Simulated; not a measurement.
ZnNi, a known structure type with other elements, at an estimated volume

```yaml
crystal:
  lattice:
    - [2.87067, 0.00000, 0.00000]
    - [0.00000, 2.87067, 0.00000]
    - [0.00000, 0.00000, 2.87067]
  atoms:
    - { symbol: Ni, position: [0.00000, 0.00000, 0.00000] }
    - { symbol: Zn, position: [0.50000, 0.50000, 0.50000] }
```

The numbers come from plane-wave PAW DFT: PBE, no spin polarisation, 420 eV, 12×12×12 Γ-centred k points, gaussian occupations (width 0.1866 eV). Nothing was relaxed.

Task: Describe some of the short contacts.

Result: Ni–Zn at 2.49 Å: least valence density 0.30 e/Å³ and ELF 0.24 there. Ni–Ni at 2.87 Å: least valence density 0.22 e/Å³ and ELF 0.30 there. Zn–Zn at 2.87 Å: least valence density 0.20 e/Å³ and ELF 0.29 there. These are pseudo-fields; inside the PAW spheres they differ from the all-electron ones.

Task: Is the cell too large or too small?

Result: The pressure is 3.3 GPa (compression positive), so with the atoms held at these fractions the cell would first expand.

Task: Is it stable against the elements?

Result: -0.24 eV an atom against the elements' usual phases (free molecules for gases, crystals otherwise, with no correction for O₂ or N₂), so it is bound against them; other compounds may still compete. Relaxing would lower it.

Task: Is there a gap?

Result: It is a metal, with about 1 states/eV a cell as the mean within 0.25 eV of the Fermi level, mostly Ni d (64 %) and Ni s (16 %).

Origin: a known structure type with other elements, at an estimated volume, so it need not be a known compound. Caveats: no spin polarisation, so a magnetic state may lie lower; wide smearing.

Time and hardware: the run behind this (2 atoms in its input) took 20 s of wall time on one thread (processor not recorded). The program was a development build.
